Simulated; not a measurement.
# CrN (P4/nmm): single point with PBE

Aim: the single point of CrN with PBE.

Everything below comes from runs of the program. Logs are shortened: lines on timing, memory, paths and dates and some standing lists are left out, and cuts for length are marked.

**1. Starting point**

Symmetry: P4/nmm, No. 129, tetragonal system. Conventional cell: a = 3.243 Å, b = 3.243 Å, c = 4.748 Å, α = 90.00°, β = 90.00°, γ = 90.00°. Around Cr (site symmetry -4m2) lie 4 N at 2.06 Å and 4 Cr at 2.29 Å. N (site symmetry 4mm) is surrounded by 4 Cr at 2.06 Å.

The cell was built by a generator and needn't be a form met in nature.

**2. Single point, PBE, collinear spin, ferromagnetic start**

input.yaml reads:

```yaml
crystal:
  lattice:
    - [3.24258343, 0.0, 0.0]
    - [0.0, 3.24258343, 0.0]
    - [0.0, 0.0, 4.74776142]
  atoms:
    - { symbol: Cr, position: [0.0, 0.0, 0.0], spin: 4.5 }
    - { symbol: Cr, position: [0.5, 0.5, 0.0], spin: 4.5 }
    - { symbol: "N", position: [0.5, 0.0, 0.267] }
    - { symbol: "N", position: [0.0, 0.5, 0.733] }
hamiltonian:
  xc: pbe
  pseudopotentials: { kind: paw }
magnetization:
  spin_polarized: true
kpoints:
  mp_grid: { grid: [8, 8, 6] }
scf:
  occupations: { method: fermi_dirac, width: 0.05 }
output:
  forces: true
  stress: true
  eigenvalues: true
```

Potentials or basis: built-in PAW.

Command:

```bash
> dft run input.yaml --threads 2 --pin off --max-ram 5120MiB --backend cpu --events-out ev --progress --plain --runs-dir out
```

The log of the run:

```text
Warning: RAYON_NUM_THREADS=2 ignored (pool sized by the plan → 2); use --threads N
Engine: dft, x86_64-unknown-linux-gnu
Pseudopotentials: kind: paw
Pseudopotential: Cr, paw, valence charge 14, recommended cutoff 420 eV (normal), Cr.paw
Pseudopotential: N, paw, valence charge 5, recommended cutoff 420 eV (normal), N.paw
Functional definition: PBE
  parameter kappa = 0.804
  parameter beta = 0.06672455060314922
  exchange = pbe_x(kappa = kappa, mu = beta*pi^2/3)
  correlation = pbe_c(beta = beta)
Crystal: 4 atoms, lattice volume = 49.920 Å³
Basis set: ecut = 420 eV, 983 PW (Γ), exchange–correlation on 48×48×64 points (8 copies of the dense FFT grid, shifted against one another)
Bands: 29, of which v1, the nominal top of the filled ones, is band 19 counted from 1 (18 counted from 0)
Symmetry: 16 space group operations
Space group: P4/nmm (ITA 129), of the structure as read, at distance tolerance 3.7e-5 Å
Magnetic group: BNS 129.411 (UNI 1071), of the structure as read, at distance tolerance 3.7e-5 Å
k-points: 60 of 384
Non-local potential: Cr, projectors of the file, l = 0: 3, l = 1: 2, l = 2: 3, l = 3: 1
Non-local potential: N, projectors of the file, l = 0: 2, l = 1: 2, l = 2: 1
PAW form: soft (Blöchl's): semilocal exchange-correlation on the pseudo side does not see the compensation charge
PAW one-centre angular grid: Cr, 590 points (default); XC on 64 Gauss nodes
PAW one-centre angular grid: N, 110 points (default); XC on 64 Gauss nodes
Initial density: superposition of atomic densities (chi_scale 0.1, normalization cell, long waves kept (reshape's long-wave potential 0.13 eV rms))
Starting moments: Σ|m| = 9 μB on 2 of 4 sites
Initial wavefunctions: pseudopotential atomic-orbital guess
Functional: x = pbe(κ = 0.804, μ = 0.2195149727645171), c = pbe(β = 0.06672455060314922)
[... 16 lines left out ...]
SCF iter  14: F=—  HF=-7521.584529 eV  |F-HF|=—  |Δ(HF+E_count)|=  4.25e-10  Δρ=5.04e-7 (↑5.04e-7 ↓3.25e-7)  dr2=1.08e-10  dr2_m=6.53e-11  M=-0.000 μB ∫|m|=0.000 μB  β_m=1.00  ethr=5.42e-12  ⟨swp⟩=2.1  Hψ=4719  notcnv=0  defer=265
SCF iter  15: F=-7521.584529 eV  HF=-7521.584529 eV  |F-HF|=1.46e-11  |Δ(HF+E_count)|=  1.52e-10  Δρ=9.68e-8 (↑9.68e-8 ↓8.57e-8)  dr2=1.43e-11  dr2_m=5.36e-13  M=-0.000 μB ∫|m|=0.000 μB  ethr=1.00e-12  ⟨swp⟩=7.0  Hψ=12091  notcnv=0
SCF 1 converged in 15 iterations: F = -7521.584529 eV  dr2 = 1.43e-11
WARN: the starting moments were not kept: the SCF closed with an absolute magnetisation of 4.6e-6 μB, where they sum to 9 μB in size (2 sites). That is at most 0.1 of that sum. Measured as dr2_m measures the in/out step, that magnetisation stands 8.9e-12 eV from none, at or under the dr2_threshold of 1.0e-7 eV: it is no larger than a step whose dr2_m would equal this threshold. The system may hold no moment; this SCF shows only that its start led to no more than that. To try another start: raise the starting moments (crystal.atoms[].spin, magnetization.per_species, magnetization.initial_magnetization, or on a non-collinear deck that types none of these the spinor_matrix: blocks that start its atoms; where the total moment is fixed, keep their sum and leave initial_magnetization as it is; typed ones take the place of any that the run laid by itself, positive ones on a crystal's lanthanoids without a Hubbard term where scf.initial_density.shell_occupations: [] is typed) or, if the notice of its spin-set hold's release reads "site moments contracting" or "site moments show no strong build", lengthen the hold (scf.mixing.spin_hold: { on: { confirm: 4 } }). Each may lead to a state that holds a moment. A second SCF, from the converged charge density, with the starting moments and any scf.initial_density.shell_occupations laid on it anew, would have followed, and was not run: the deck does not ask for one (magnetization.retry_lost_moments is false, the default). To let it run, set magnetization.retry_lost_moments: true and run the deck again, where that key's refused combinations let it; where memory then withholds it, that run's warning says so.
SCF converged after 15 iterations
Magnetization: -0.0000 μB (19.0000 up, 19.0000 down)
Absolute magnetization: 0.0000 μB (∫|ρ↑−ρ↓|, with the PAW one-centre terms)
Spin contamination: 0.0000 ħ² per cell (⟨S²⟩ above its minimum at these occupations)
Per-site moments (μB) at R_I (Å): [(-1.6662924298962631e-6, 0.8489415536202048), (-1.666292429862044e-6, 0.8489415536202048), (1.3671522000308822e-7, 0.8489415536202048), (1.3671522004282704e-7, 0.8489415536202048)]
Free energy (F): -7521.584529 eV
Harris-Foulkes:  -7521.584529 eV  (|F-HF|=1.46e-11)
Internal energy: -7521.557137 eV  (E = F + TS)
E sigma→0 (E₀):  -7521.570833 eV
Entropy (-TS):   -0.027392 eV (-6.848 meV/atom)
Fermi energy:    9.642101 eV
--- Per-component energies (eV) ---
  E_band       = -545.032021
  E_kinetic    = 934.775810
  E_local      = -4805.671959  (includes V_loc(G=0)·N_el)
  E_nonlocal   = 249.696542
  E_hartree    = 2047.505620
  E_xc         = -395.907351
  E_vxc        = -504.186706  (∫ρ·V_xc dr)
  E_paw        = -2642.445879  (= ΣΔE_a)
  E_vpaw       = -514.657567  (= ΣTr[D̂ρ^β])
  E_aug_tail   = 0.000786  (compensation charges beyond the density's cutoff)
  E_ewald      = -2909.510707
  E_smearing   = -0.027392  (= −TS)
  E_closure    = 0.000000  (closes the sum)
  Σ components = -7521.584529   (vs F -7521.584529, Δ=0.00e0)
--- Forces (eV/Å), atoms counted from 1 ---
  atom   1  Cr     0.00000000     0.00000000     0.00000000
  atom   2  Cr     0.00000000     0.00000000     0.00000000
  atom   3  N      0.00000000     0.00000000    -4.02911519
  atom   4  N      0.00000000     0.00000000     4.02911519
  max |Σ_I F_I| component: 0.00e0 eV/Å
--- Stress (GPa, compression-positive) ---
       -3.438457       0.000000       0.000000
        0.000000      -3.438457       0.000000
        0.000000       0.000000     -30.603899
  P = ⅓ Tr σ = -12.4936 GPa (-124.936 kbar)
--- Band table (eV; the first three rows and the last of 120) ---
  k-point 0 ↑: bands = ["-62.4743", "-62.0829", "-34.1996", "-34.1996", "-33.7219", "-33.4135", "-33.1796", "-33.1796", "-4.9553", "-3.9002", "4.4220", "4.8749", "5.5642", "5.5642", "6.1528", "7.5277", "7.5277", "10.0753", "10.6312", "11.2534", "11.6562", "11.6562", "11.9044", "12.9124", "13.1449", "13.1449", "13.3093", "17.8670", "23.2259"]
  k-point 1 ↑: bands = ["-62.4743", "-62.0829", "-34.1996", "-34.1996", "-33.7220", "-33.4135", "-33.1796", "-33.1796", "-4.8923", "-3.9641", "4.2495", "4.9999", "5.5202", "5.5202", "6.1531", "7.5945", "7.5945", "10.1616", "10.6511", "11.0852", "11.6867", "11.6867", "11.9044", "13.0890", "13.0890", "13.2643", "13.3092", "17.6867", "22.9235"]
  k-point 2 ↑: bands = ["-62.4743", "-62.0829", "-34.1996", "-34.1996", "-33.7222", "-33.4135", "-33.1796", "-33.1796", "-4.7269", "-4.1314", "4.0252", "5.1279", "5.4392", "5.4392", "6.1536", "7.7213", "7.7213", "10.2955", "10.6913", "10.9164", "11.7598", "11.7598", "11.9042", "12.9634", "12.9634", "13.3091", "13.8914", "17.2814", "22.4279"]
  k-point 59 ↓: bands = ["-62.2730", "-62.2730", "-34.3998", "-34.3998", "-33.5564", "-33.5564", "-33.0676", "-33.0676", "-3.7578", "-3.7578", "5.1606", "5.1606", "6.6732", "6.6732", "7.5941", "7.5941", "8.0420", "8.0420", "8.3581", "8.3581", "10.3433", "10.3433", "11.1962", "11.1962", "13.0138", "13.0138", "18.7234", "18.7234", "23.0934"]
```

Run time: 8.7 s. Hardware: 2 threads of Intel Xeon at 2.70GHz, shared host; peak memory 0.46 GiB.

Results:

```
Free energy            : -7521.5845 eV
Pressure               : -12.5 GPa
Largest force          : 4.029 eV/Å
Band gap on the k mesh : none (metal or under the smearing width)
Net moment             : 0.00 μB per cell
Absolute moment        : 0.00 μB per cell
```

Forces on the atoms (eV/Å):
```
Cr   0.000  0.000  0.000
Cr   0.000  0.000  0.000
N    0.000  0.000 -4.029
N    0.000  0.000  4.029
```

Levels at points of the mesh, in eV from the Fermi level:
Spin up:
| k point | band 16 | band 17 | band 18 | band 19 | band 20 | band 21 | band 22 | band 23 | band 24 | band 25 |
| --- | --- | --- | --- | --- | --- | --- | --- | --- | --- | --- |
| (0.00, 0.00, 0.00) | -2.11 | -2.11 | 0.43 | 0.99 | 1.61 | 2.01 | 2.01 | 2.26 | 3.27 | 3.50 |
| (0.00, 0.00, -0.50) | -1.86 | -1.86 | 0.68 | 1.07 | 1.26 | 2.16 | 2.16 | 2.26 | 3.25 | 3.25 |
| (0.00, -0.50, 0.00) | -3.19 | -0.70 | -0.70 | -0.40 | -0.40 | 0.22 | 0.22 | 2.96 | 2.96 | 2.98 |
| (0.00, -0.50, -0.50) | -3.07 | -0.71 | -0.71 | -0.44 | -0.44 | 0.15 | 0.15 | 3.09 | 3.09 | 3.34 |
| (-0.50, -0.50, 0.00) | -2.39 | -1.86 | -1.86 | -0.73 | -0.73 | 1.01 | 1.01 | 1.56 | 1.56 | 3.22 |
| (-0.50, -0.50, -0.50) | -2.05 | -1.60 | -1.60 | -1.28 | -1.28 | 0.70 | 0.70 | 1.55 | 1.55 | 3.37 |
Spin down:
| k point | band 17 | band 18 | band 19 | band 20 | band 21 | band 22 | band 23 | band 24 |
| --- | --- | --- | --- | --- | --- | --- | --- | --- |
| (0.00, 0.00, 0.00) | -2.11 | 0.43 | 0.99 | 1.61 | 2.01 | 2.01 | 2.26 | 3.27 |
| (0.00, 0.00, -0.50) | -1.86 | 0.68 | 1.07 | 1.26 | 2.16 | 2.16 | 2.26 | 3.25 |
| (0.00, -0.50, 0.00) | -0.70 | -0.70 | -0.40 | -0.40 | 0.22 | 0.22 | 2.96 | 2.96 |
| (0.00, -0.50, -0.50) | -0.71 | -0.71 | -0.44 | -0.44 | 0.15 | 0.15 | 3.09 | 3.09 |
| (-0.50, -0.50, 0.00) | -1.86 | -1.86 | -0.73 | -0.73 | 1.01 | 1.01 | 1.56 | 1.56 |
| (-0.50, -0.50, -0.50) | -1.60 | -1.60 | -1.28 | -1.28 | 0.70 | 0.70 | 1.55 | 1.55 |

Caveat: the starting moments collapsed, and a magnetic state may lie lower; the pressure holds a Pulay correction of +0.4 GPa for the finite cutoff; forces of over 1 eV/Å show positions far from the minimum, so gaps and moduli don't describe the material at rest; the starting moments weren't kept.
